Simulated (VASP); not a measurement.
# BN, density of states: which settings are enough?

BN, F-43m (no. 216), 2 atoms in the cell. PBE; PAW potentials N, B (PBE set). VASP 6.6.1.

Wanted: density of states by 0.5 eV bins within 4 %.

What the run is for: density of states.

Caution: the series after EDIFF ran at its loose choice, so their scatter is partly unfinished convergence.

POSCAR:
```
BN
1.0
    0.0000000000      1.8130010000      1.8130010000
    1.8130010000      0.0000000000      1.8130010000
    1.8130010000      1.8130010000      0.0000000000
N B
1 1
Direct
    0.2500000000      0.2500000000      0.2500000000
    0.0000000000      0.0000000000      0.0000000000
```

The series start from Plane-wave cutoff (eV): 460; k-point mesh: 17 × 17 × 17; Energy points (NEDOS): 2001; Occupations for the DOS: ISMEAR=-5; Electronic threshold (eV): 1e-6; Precision mode (PREC): Accurate. Each series keeps the choices made before it, and each single choice may use up half of a tolerance. Times cover all steps of a run.

## Plane-wave cutoff (eV)

| Plane-wave cutoff (eV) | Density of states by 0.5 eV bins, largest deviation against the largest value | Time (s) |
|---|---|---|
| 320 | 2.9 % | 13 |
| 400 | 3.7 % | 18 |
| 460 | 0.088 % | 23 |
| 520 | 0.11 % | 27 |
| 640 (reference) | 0 % | 27 |

Chosen: 460, the loosest value from which every tighter one stays within half of the tolerance.

## k-point mesh

| k-point mesh | Density of states by 0.5 eV bins, largest deviation against the largest value | Time (s) |
|---|---|---|
| 7 × 7 × 7 | 12 % | 11 |
| 9 × 9 × 9 | 11 % | 12 |
| 11 × 11 × 11 | 6.2 % | 18 |
| 14 × 14 × 14 | 4.3 % | 18 |
| 17 × 17 × 17 | 3.2 % | 23 |
| 21 × 21 × 21 | 1.4 % | 29 |
| 26 × 26 × 26 | 0.4 % | 47 |
| 31 × 31 × 31 (reference) | 0 % | 78 |

Chosen: 21 × 21 × 21.

## Energy points (NEDOS)

| Energy points (NEDOS) | Density of states by 0.5 eV bins, largest deviation against the largest value | Time (s) |
|---|---|---|
| 301 | 0.93 % | 33 |
| 501 | 0.36 % | 32 |
| 1001 | 0.067 % | 35 |
| 2001 | 0.044 % | 29 |
| 4001 (reference) | 0 % | 30 |

Chosen: 301.

## Occupations for the DOS

| Occupations for the DOS | Density of states by 0.5 eV bins, largest deviation against the largest value | Time (s) |
|---|---|---|
| ISMEAR=-5 | 0 % | 33 |
| ISMEAR=-4 | 0 % | 32 |
| ISMEAR=0 SIGMA=0.05 | 6.1 % | 36 |
| ISMEAR=0 SIGMA=0.1 | 6.7 % | 37 |
| ISMEAR=-15 SIGMA=0.025 | 0 % | 32 |

Chosen: ISMEAR=-5; no other choice that stays within half of the tolerance saves 30 % of the time.

## Electronic threshold (eV)

| Electronic threshold (eV) | Density of states by 0.5 eV bins, largest deviation against the largest value | Time (s) |
|---|---|---|
| 0.001 | 0.31 % | 32 |
| 0.0001 | 0.088 % | 33 |
| 1e-5 | 0.066 % | 31 |
| 1e-6 (reference) | 0 % | 33 |

Chosen: 0.001.

## Precision mode (PREC)

| Precision mode (PREC) | Density of states by 0.5 eV bins, largest deviation against the largest value | Time (s) |
|---|---|---|
| Normal | 0 % | 16 |
| Accurate (reference) | 0 % | 32 |

Chosen: Normal.

## All choices together

| Input | Density of states by 0.5 eV bins, largest deviation against the largest value | Time (s) |
|---|---|---|
| the program's defaults in the DOS step but for cutoff and precision (naive) | 60 % | 14 |
| chosen settings | 1.4 % | 16 |
| reference settings throughout | 0 % | 100 |

The tolerance is met.

## The input

INCAR.step1:
```
SYSTEM = BN
ALGO = Normal ; EDIFF = 0.001
EFERMI = MIDGAP ; ENCUT = 460
GGA = PE ; GGA_COMPAT = .FALSE.
ISMEAR = 0 ; LASPH = .TRUE.
LCHARG = .TRUE. ; LREAL = .FALSE.
LWAVE = .FALSE. ; NBANDS = 20
NELM = 120 ; PREC = Normal
SIGMA = 0.03
```

INCAR.step2, as INCAR.step1 but for:
```
- ISMEAR = 0
- LCHARG = .TRUE.
- SIGMA = 0.03
+ EMAX = 17.5648
+ EMIN = -4.4352
+ ICHARG = 11
+ ISMEAR = -5
+ LCHARG = .FALSE.
+ LORBIT = 11
+ NEDOS = 301
```

KPOINTS.step1:
```
k-points
0
Gamma
  11 11 11
```

KPOINTS.step2:
```
Automatic mesh
0
Gamma
  21 21 21
  0 0 0
```

Commands (each step's output is kept before the next begins):
```
cat potpaw_PBE.64/N/POTCAR potpaw_PBE.64/B/POTCAR > POTCAR
cp INCAR.step1 INCAR
cp KPOINTS.step1 KPOINTS
mpirun -np 1 vasp_std > vasp.out
cp INCAR.step2 INCAR
cp KPOINTS.step2 KPOINTS
mpirun -np 1 vasp_std > vasp.out
```

The chosen input took VASP 6.6.1 16 s on 1 core (Intel Xeon Platinum 8488C (Sapphire Rapids)), a shared host.

## An input that fails: tetrahedra on too few k points

VASP's message: IBZKPT: tetrahedron method fails for NKPT<4. NKPT = 1.

k mesh: 17 × 17 × 17 becomes 1 × 1 × 1.

Changes against the starting input:
```
(step 2)
- NELM = 120
+ NELM = 79
```
